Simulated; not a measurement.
## A plane-wave run on Yb4Mn3Ge4

Input file of the program:

```yaml
crystal:
  lattice:
    - [7.311011, 0.02467, -0.059258]
    - [0.014586, 4.210241, 0.129526]
    - [-0.065359, 0.241624, 7.905048]
  atoms:
    - { symbol: Yb, position: [0.027172, 0.298211, 0.676143] }
    - { symbol: Yb, position: [0.511855, 0.801907, 0.151968] }
    - { symbol: Yb, position: [0.53078, 0.286902, 0.803528] }
    - { symbol: Yb, position: [0.03108, 0.723133, 0.277595] }
    - { symbol: Ge, position: [0.25974, 0.212799, 0.399344] }
    - { symbol: Ge, position: [0.243732, 0.763664, 0.881625] }
    - { symbol: Ge, position: [0.768471, 0.282693, 0.170834] }
    - { symbol: Ge, position: [0.72986, 0.712526, 0.61182] }
    - { symbol: Mn, position: [0.152789, 0.133638, 0.06886] }
    - { symbol: Mn, position: [0.663763, 0.264992, 0.482516] }
    - { symbol: Mn, position: [0.861955, 0.772725, 0.91482] }
kpoints:
  mp_grid: { grid: [3, 4, 3], shift: [0.0, 0.0, 0.0] }
magnetization:
  spin_polarized: false
scf:
  occupations: { method: fermi_dirac }
  lower_state_search: "off"
  max_iter: 200
hamiltonian:
  pseudopotentials: { kind: paw }
  xc: pbe
basis:
  ecutwfc: 420
  fft_grid_basis: typed
output:
  forces: true
  stress: true
  eigenvalues: true
  populations: true
  elf: true
  write_potential: true
  volumetric_format: npy
  dos:
    e_range: [-12, 8]
    de: 0.05
    projected: { site_lists: { Ge: [Ge], Mn: [Mn], Yb: [Yb] } }
checkpoint:
  read: saved_state
```

The run starts from an earlier solution of this cell. 

Output (shortened):

```
SCF iter   1: F=—  Δρ=3.64e-3  dr2=5.09e-2
SCF iter   2: F=—  Δρ=1.44e-3  dr2=4.50e-3
SCF iter   3: F=—  Δρ=1.88e-3  dr2=9.74e-3
SCF iter   4: F=—  Δρ=1.04e-3  dr2=2.98e-3
SCF iter   5: F=—  Δρ=3.96e-4  dr2=4.12e-4
SCF iter   6: F=—  Δρ=1.26e-4  dr2=4.24e-5
SCF iter   7: F=—  Δρ=8.90e-5  dr2=2.19e-5
SCF iter   8: F=—  Δρ=6.54e-5  dr2=1.19e-5
SCF iter   9: F=—  Δρ=2.21e-5  dr2=1.47e-6
SCF iter  10: F=—  Δρ=8.71e-6  dr2=2.50e-7
SCF iter  11: F=-84054.9749 eV  Δρ=4.67e-6  dr2=6.92e-8
Free energy (F): -84054.9749 eV
Harris-Foulkes:  -84054.9749 eV  (|F-HF|=8.28e-8)
Internal energy: -84054.1175 eV  (E = F + TS)
E sigma→0 (E₀):  -84054.5462 eV
Entropy (-TS):   -0.8574 eV (-77.946 meV/atom)
Fermi energy:    11.7868 eV
--- Per-component energies (eV) ---
  E_band       = -1087.7385
  E_kinetic    = 2806.5564
  E_local      = -39826.2837  (includes V_loc(G=0)·N_el)
  E_nonlocal   = 4545.3351
  E_hartree    = 17270.6721
  E_xc         = -1305.6256
  E_vxc        = -1520.1726  (∫ρ·V_xc dr)
  E_paw        = -41364.9190  (= ΣΔE_a)
  E_vpaw       = -1634.5083  (= ΣTr[D̂ρ^β])
  E_aug_tail   = 0.0011  (compensation charges beyond the density's cutoff)
  E_ewald      = -26179.8541
  E_smearing   = -0.8574  (= −TS)
--- Forces (eV/Å), atoms counted from 1 ---
  atom   1  Yb     0.0091    -0.6516     0.7199
  atom   2  Yb    -0.7300    -0.6181     1.2445
  atom   3  Yb    -0.4205    -0.8495     0.4721
  atom   4  Yb    -0.8485    -0.0934     0.5631
  atom   5  Ge     1.8946    -0.1627    -0.7745
  atom   6  Ge    -1.2146    -0.7551     0.3845
  atom   7  Ge     1.1974    -0.1411    -1.1634
  atom   8  Ge     0.4369     2.7947    -0.0303
  atom   9  Mn    -0.5856     1.8951    -0.5360
  atom  10  Mn    -0.2729    -1.3445    -1.7050
  atom  11  Mn     0.5343    -0.0737     0.8252
--- Stress (GPa, compression-positive) ---
       -3.7889       0.2592      -0.6120
        0.2592      -1.1144      -0.9946
       -0.6120      -0.9946      -5.8266
  P = ⅓ Tr σ = -3.5766 GPa (-35.766 kbar)
```

Absolute energies hang on the potentials; compare differences alone.

Origin: a cell with a point defect, so it need not be a known compound. Caveats: no spin polarisation, so a magnetic state may lie lower; the k mesh is coarse if the cell is a metal; atoms or cell far from equilibrium; f levels without a U or exact exchange are poorly placed.

Cost: the run behind this (11 atoms in its input) took 1.8 min (wall time) on 2 threads (processor not recorded). The program was a development build.
